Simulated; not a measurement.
# LaMg₃: the change of pressure with volume ratio

All results are calculated. Plane-wave density functional theory, PAW datasets, Gaussian smearing 0.05 eV: equation of state, the given cell scaled in volume with shape and atoms relaxed at each volume.

The cell before it is scaled or strained (space group Fm-3m, No. 225):
```
LaMg3
1.0
      0.0000     3.7539     3.7539
      3.7539     0.0000     3.7539
      3.7539     3.7539     0.0000
La Mg
1 3
Direct
  0.00000 0.00000 0.00000
  0.50000 0.50000 0.50000
  0.25000 0.25000 0.25000
  0.75000 0.75000 0.75000
```

Settings of every row: paw set soft_2; functional PBE; spin treatment none; moment partition spheres; spin axis none; wave cutoff 420 eV; k mesh 8x8x8; symmetry use detected.

Atom hubbard u: 0 on all atoms.

```csv
row,volume ratio,V (Å³/atom),pressure (GPa),energy above given cell (meV per atom)
1,0.945,24.995,2.348,10.42
2,0.96,25.392,1.653,5.44
3,0.98,25.921,0.799,1.37
4,1,26.45,?,?
5,1.02,26.979,-0.685,1.1
6,1.04,27.508,-1.329,4.45
7,1.07,28.302,-2.186,13.24
8,1.1,29.095,-2.928,26.01
```

Question: what pressure should row 4 give?

Worked fit of pressure. Take u = (V_r/V)^(2/3) − 1 with V_r = 26.979 Å³ an atom, which is twice the finite (Eulerian) strain; such expansions in the strain, on which the Birch-Murnaghan equation of state is built, carry the rest volume and the bulk modulus. The shown rows have u = 0.05224, 0.04124, 0.02703, 0, -0.01286, -0.03141, -0.04909. Least squares give pressure = −0.6852 + 51.593 × u + 122.08 × u² + 35.4 × u³ GPa; a parabola predicts inner rows, each left out in turn, worse (root mean square 0.0013 against 0.00062 GPa). All shown rows lie on it to the printed digit. The pressure vanishes at u = 0.0129, or V = 26.47 Å³ an atom, and there the bulk modulus with shape and atoms relaxed is B = −V dP/dV = (2/3)(1 + u) dP/du = 37 GPa. The withheld row has u = 0.01329, so the fit gives −0.6852 + 51.593 × (0.01329) + 122.08 × (0.01329)² + 35.4 × (0.01329)³ = 0.022 GPa.

The calculation gave 0.022 GPa. The fit meets it to the printed digit.

The other values of row 4: energy above given cell 0 meV per atom.

Time and hardware: 8 of the runs behind this (PBE single point; inputs of 4 atoms) took 2.7 to 37 s of wall time each (median 3.3 s), on 2 threads of Intel Xeon Platinum 8259CL (Skylake/Cascade Lake). Launch command: `dft run input.yaml --threads 2 --pin off --max-ram 2662MiB --backend cpu --events-out ev --progress --plain --runs-dir out`. The hosts were shared with other jobs. The program was a development build.
